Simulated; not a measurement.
Computed with DFT PBE, scalar-relativistic, plane waves, PAW. Settings: cutoff 420 eV, Γ-centred meshes spaced at most about 0.3 Å⁻¹, and about 0.25 Å⁻¹ or finer for metals (2π included), Gaussian smearing. Cells run with spin keep no moment; the others have no spin polarisation.

All energies are static (0 K, no zero-point motion).

Compare these two cells of Al₆Co₅Ru, each relaxed at this level.

A.

```
CELL_PARAMETERS angstrom
4.07706 0.00000 0.00000
0.00000 4.07706 0.00000
0.00000 0.00000 8.63868
ATOMIC_POSITIONS crystal
Al 0.00000 0.50000 0.82993
Al 0.00000 0.50000 0.17008
Al 0.00000 0.50000 0.50000
Al 0.50000 0.00000 0.82993
Al 0.50000 0.00000 0.17008
Al 0.50000 0.00000 0.50000
Co 0.00000 0.00000 0.00000
Co 0.00000 0.00000 0.33640
Co 0.00000 0.00000 0.66360
Co 0.50000 0.50000 0.33750
Co 0.50000 0.50000 0.66250
Ru 0.50000 0.50000 0.00000
```

B.

```
CELL_PARAMETERS angstrom
2.88504 0.00000 0.00000
0.00000 2.88504 0.00000
0.00000 0.00000 17.25365
ATOMIC_POSITIONS crystal
Al 0.00000 0.00000 0.74653
Al 0.00000 0.00000 0.91137
Al 0.00000 0.00000 0.08863
Al 0.00000 0.00000 0.25347
Al 0.00000 0.00000 0.41797
Al 0.00000 0.00000 0.58203
Co 0.50000 0.50000 0.82704
Co 0.50000 0.50000 0.17296
Co 0.50000 0.50000 0.33632
Co 0.50000 0.50000 0.66368
Co 0.50000 0.50000 0.50000
Ru 0.50000 0.50000 0.00000
```

**Question.** Which is lower in energy, and by how much?

**Answer.** A is lower, by 12 meV/atom. A has space group P4/mmm (No. 123), 12.0 Å³/atom and no gap on its mesh; B has space group P4/mmm (No. 123), 12.0 Å³/atom and no gap. In A, Al on a site of symmetry 2mm has 6 Co at 2.49–2.51 Å, 2 Ru at 2.51 Å and 6 Al at 2.85–2.94 Å; Co on a site of symmetry 4/mmm has 8 Al at 2.51 Å, 4 Ru at 2.88 Å and 2 Co at 2.91 Å; Ru is surrounded by 8 Al at 2.51 Å and 6 Co at 2.88–2.92 Å; 3 more sites not described. In B, around Al on its first site lie 8 Co at 2.47–2.49 Å and 6 Al at 2.84–2.89 Å; around Co on a site of symmetry 4mm lie 8 Al at 2.47–2.51 Å, 5 Co at 2.82–2.89 Å and 1 Ru at 2.98 Å; around Ru lie 8 Al at 2.55 Å, 4 Ru at 2.89 Å and 2 Co at 2.98 Å; 4 more sites not described. Both come from invented guesses. Checks on A: no imaginary mode at Γ (other wave vectors untested). Checks on B: no imaginary mode at Γ (other wave vectors untested).

The k mesh leaves some 4 meV/atom of noise in the energy of each metallic cell.
